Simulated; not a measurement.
A set of 12 reactions (isomerisation), with CCSD(T)/CBS values in kJ/mol:

```
                                  reaction      ΔE
        `CC[AsH][SiH3]` → `C[SiH2]C[AsH2]`   -16.2
`[AlH2][SiH2][GeH3]` → `[SiH3][AlH][GeH3]`    -6.4
                   `C=CC(C)=O` → `C=COC=C`    99.2
   `[CH3][GeH]([NH2])[OH]` → `NC[O][GeH3]`   156.7
        `N#[C][AlH][OH]` → `O=C=[N][AlH2]`    56.8
                   `C=CC(C)=O` → `C=CCC=O`    36.4
                     `BCC(C)N` → `CB(C)CN`   -84.1
           `C/N=C\CN` → `N[C@H]1C[C@@H]1N`    13.3
              `O[SiH]1CN1` → `NC1O[SiH2]1`   119.4
`FC1=C[CH]1[GeH3]` → `F[CH]1C=[CH][GeH2]1`  -165.8
                     `BCC(C)N` → `BN(C)CC`  -118.3
           `[SiH3]N=C1CC1` → `C#C[SiH2]CN`    -7.0
```

Program: an electronic-structure code. Geometries: PBE0-D4/def2-TZVP. ΔE: electronic, gas phase. CCSD(T)/CBS adds triple-zeta CCSD(T) − MP2 to the extrapolated MP2 energy (def2 sets, frozen cores). Functionals use def2-TZVPP. B3LYP here is the variant with VWN-RPA as its local correlation; programs differ in this. For As, Ge outer-core shells are correlated without core-valence functions, which leaves a few kJ/mol of doubt a bond. Scalar relativity is left out up to krypton. Each species was taken in one conformer, which may not be the lowest.

Q: Give the mean, mean absolute and largest difference (level minus CCSD(T)/CBS, kJ/mol) for: PBE-D4, r2SCAN-D4, PBE0-D4, B3LYP-D4, ωB97X-V, ωB97M-V, B2PLYP, PBE, MP2/def2-TZVPP, CCSD/def2-TZVPP, CCSD(T)/def2-TZVPP, HF/def2-QZVPP, MP2/def2-QZVPP, CCSD/CBS(def2). (Best estimate.)

A: Computed: 
| level | mean | mean absolute | largest |
| --- | --- | --- | --- |
| PBE-D4 | -4.4 | 14.7 | -52.2 |
| r2SCAN-D4 | -2.7 | 11.1 | -45.0 |
| PBE0-D4 | -3.3 | 12.1 | -45.9 |
| B3LYP-D4 | -2.9 | 10.0 | -35.2 |
| ωB97X-V | -1.6 | 8.9 | 29.6 |
| ωB97M-V | -2.0 | 6.2 | -18.5 |
| B2PLYP | -1.7 | 6.1 | -21.1 |
| PBE | -4.6 | 15.1 | -51.8 |
| MP2/def2-TZVPP | 1.1 | 4.1 | -10.3 |
| CCSD/def2-TZVPP | 0.3 | 1.8 | 6.2 |
| CCSD(T)/def2-TZVPP | 0.0 | 2.5 | 6.4 |
| HF/def2-QZVPP | 0.4 | 8.1 | -21.9 |
| MP2/def2-QZVPP | 1.1 | 3.7 | -11.8 |
| CCSD/CBS(def2) | 0.3 | 1.3 | 3.7 |

The largest T1 diagnostic in the set is 0.016, for `O=C=[N][AlH2]` (customary mark 0.02).

CCSD(T)/CBS is a level of theory with its own doubt, and the functionals carry their triple-zeta basis error, so these figures describe this set and don't rank the functionals.

Wall times of runs on species here (6 to 15 atoms): PBE-D4/def2-TZVPP single point (22 runs), 0.8 to 12 s each; B3LYP-D4/def2-TZVPP single point (22 runs), 1.2 to 19 s each; wB97X-V/def2-TZVPP single point (22 runs), 1.9 to 29 s each; wB97M-V/def2-TZVPP single point (22 runs), 2.6 to 41 s each; PBE0-D4/def2-TZVP relaxation (22 runs), 9 s to 1.7 min each; PBE0-D4/def2-TZVP vibrational analysis (14 runs), 50 s to 17 min each. They ran on 2 to 4 threads of various AMD EPYC, Arm Neoverse and Intel Xeon processors (where recorded). Some hosts were shared, so the times are rough. The program was a development build.
